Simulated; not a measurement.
Start of a relaxation of CdCl2:

Space group C2/c (No. 15). a = 7.776 Å, b = 4.907 Å, c = 8.705 Å, α = 90.00°, β = 107.32°, γ = 90.00°
| atom | site | symmetry | x | y | z |
| --- | --- | --- | --- | --- | --- |
| Cd | 4e | 2 | 0.0000 | 0.8255 | 0.7500 |
| Cl | 8f | 1 | 0.7802 | 0.3595 | 0.5601 |

These are results of an electronic-structure code, DFT PBE, scalar-relativistic, plane waves, PAW, not measurements. Cutoff 420 eV, Gaussian smearing, Γ-centred meshes. Cell and atoms relax first on a coarse mesh and then on a converged one. In between, the cell is made exact in the group found at 0.06 Å. The steps can't lower the symmetry of their start. No spin polarisation.

A guess keeps its type if space group and coordination stay and the shape of the cell changes little (axis ratios within about 15 %, angles within 6°); the volume may change.

Question: Does it keep its structure type, or change into something else?

Answer: It doesn't keep its type. The symmetry stays C2/c (No. 15). The volume per atom grows by 42.1 %, from 26.4 to 37.6 Å³. The shortest distance goes from 1.48 Å (Cl–Cl) to 2.52 Å (Cd–Cl). Counting neighbours within 15 % of an atom's shortest distance, the start has Cd 8, Cl 1 and the end Cd 4, Cl 2. In detail, at the end Cd is surrounded by 4 Cl at 2.52 Å; Cl is surrounded by 2 Cd at 2.52 Å.

```
Cd Cl
1.0
     5.36171   -3.91910    0.00000
     5.36171    3.91910    0.00000
    -4.54399    0.00000    5.36244
Cd Cl
2 4
Direct
  0.00174 0.99826 0.25000
  0.99826 0.00174 0.75000
  0.68045 0.00930 0.34613
  0.99070 0.31955 0.15387
  0.00930 0.68045 0.84613
  0.31955 0.99070 0.65387
```

The last run used a 4×4×4 mesh for its 6-atom cell and Gaussian smearing of 0.02 eV. No dispersion correction is applied, so the spacing and binding between layers, chains or molecules are poorly described. A later test with randomly moved atoms came back to the same energy, though modes that don't fit the test's cell weren't probed.

Wall time of the runs with 6 atoms in the input, where recorded: PBE single point, 2.5 s; PBE cell relaxation (3 runs), 11 s to 1.9 min each. They ran on one thread of AMD EPYC 9R14 (Zen 4). Launch command: `dft run input.yaml --threads 1 --pin off --max-ram 2560MiB --backend cpu --events-out ev --progress --plain --runs-dir out`. Each time covers all that its run computed. The hosts were shared, so the times are rough. The program was a development build.
